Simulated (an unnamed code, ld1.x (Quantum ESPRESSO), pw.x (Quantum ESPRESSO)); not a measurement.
# pw.x on bcc Al: one setting changed

Potential: norm-conserving Troullier–Martins (Kleinman–Bylander form), ld1.x (Quantum ESPRESSO) 7.5, PBE; core [Ne], reference 3s2 3p1; waves: 3s (bound): rc 2.10 bohr; 3d channel at 0.05 Ry: rc 2.15 bohr; 3p (bound): rc 2.25 bohr; local part: the p channel; core correction: none.

The reference run (k-mesh 14³, cutoffs 35/140 Ry, Fermi–Dirac 0.01 Ry, mixing_beta 0.4, conv_thr 1e-9, no spin) gives 0.91 GPa at 16.945 Å³/atom, where all-electron LAPW gives 0.07 GPa. This run, with its own iteration cap, changes input_dft to pbee, a wrong or extreme entry chosen on purpose.

```
&control
  calculation='scf', prefix='x', pseudo_dir='./', outdir='./tmp', tstress=.true., disk_io='none'
/
&system
  ibrav=0, nat=1, ntyp=1, ecutwfc=35, ecutrho=140, nbnd=8,
  occupations='smearing', smearing='fd', degauss=0.01, input_dft='pbee'
/
&electrons
  conv_thr=1e-09, mixing_beta=0.4, electron_maxstep=70
/
ATOMIC_SPECIES
Al 1.0 Al.UPF
CELL_PARAMETERS angstrom
  -1.61805716 1.61805716 1.61805716
  1.61805716 -1.61805716 1.61805716
  1.61805716 1.61805716 -1.61805716
ATOMIC_POSITIONS crystal
Al 0.0000 0.0000 0.0000
K_POINTS automatic
14 14 14 0 0 0
```

```bash
pw.x < Al.scf.in > Al.scf.out
```

Problem. How does the run end?

Solution. It converges in 6 iterations; the free energy moves by +21.60 eV/atom and the pressure by +61.73 GPa. The name is a misspelling that pw.x reads only in part, so most of exchange and correlation is missing and the result is not meaningful.

```
Exchange-correlation= PBEE
     Message from routine setup:
     using ibrav=0 with symmetry is DISCOURAGED, use correct ibrav instead
     lattice parameter (alat)  =       5.2961  a.u.
     unit-cell volume          =     114.3505 (a.u.)^3
     number of electrons       =         3.00
     number of Kohn-Sham states=            8
     kinetic-energy cutoff     =      35.0000  Ry
     charge density cutoff     =     140.0000  Ry
     scf convergence threshold =      1.0E-09
     Exchange-correlation= PBEE
     number of k points=   104  Fermi-Dirac smearing, width (Ry)=  0.0100
     iteration #  1     ecut=    35.00 Ry     beta= 0.40
     total energy              =      -2.55493803 Ry
     estimated scf accuracy    <       0.00722876 Ry
     iteration #  2     ecut=    35.00 Ry     beta= 0.40
     total energy              =      -2.55356880 Ry
     estimated scf accuracy    <       0.00189233 Ry
     iteration #  3     ecut=    35.00 Ry     beta= 0.40
     total energy              =      -2.55385018 Ry
     estimated scf accuracy    <       0.00000323 Ry
     iteration #  4     ecut=    35.00 Ry     beta= 0.40
     total energy              =      -2.55385341 Ry
     estimated scf accuracy    <       0.00000006 Ry
     iteration #  5     ecut=    35.00 Ry     beta= 0.40
     total energy              =      -2.55385347 Ry
     estimated scf accuracy    <          8.4E-09 Ry
     iteration #  6     ecut=    35.00 Ry     beta= 0.40
     the Fermi energy is    17.0721 ev
!    total energy              =      -2.55385348 Ry
     estimated scf accuracy    <          1.1E-11 Ry
     smearing contrib. (-TS)   =      -0.00173921 Ry
     The total energy is F=E-TS. E is the sum of the following terms:
     one-electron contribution =       2.80135078 Ry
     hartree contribution      =       0.00401958 Ry
     xc contribution           =      -0.00161857 Ry
     ewald contribution        =      -5.35586606 Ry
     convergence has been achieved in   6 iterations
          total   stress  (Ry/bohr**3)                   (kbar)     P=      626.45
     Message from routine punch:
     Nothing written, as per user request (disk_io='none')
```

The run took about 2.3 s on one core of a shared host (Neoverse-V1, 32 threads, 247 GiB, load 21).
